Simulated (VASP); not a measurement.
**CsBr (zincblende): one PBE relaxation of cell and atoms in two programs**

Start cell

```xyz
2
Lattice="0.0000 3.9776 3.9776 3.9776 0.0000 3.9776 3.9776 3.9776 0.0000" Properties=species:S:1:pos:R:3 pbc="T T T"
Cs    0.0000    0.0000    0.0000
Br    1.9888    1.9888    1.9888
```

The two codes use different PAW datasets and cutoffs. VASP's cell holds 16 valence electrons and the unnamed code's 16.

Cutoffs: 600 eV in VASP, 420 eV in the unnamed code. k meshes: 6×6×6 and 6×6×6.

```csv
,VASP,unnamed code
relaxed cell vector lengths,"5.800, 5.800, 5.800 Å","5.793, 5.793, 5.793 Å"
relaxed cell volume,137.96 Å³,137.44 Å³
```

Time and hardware: the PBE relaxation behind this (2 atoms in its input) took 64 s on one MPI rank of Intel Xeon Platinum 8488C. The command was `mpirun -np 1 vasp_std`. The host was shared with other jobs.
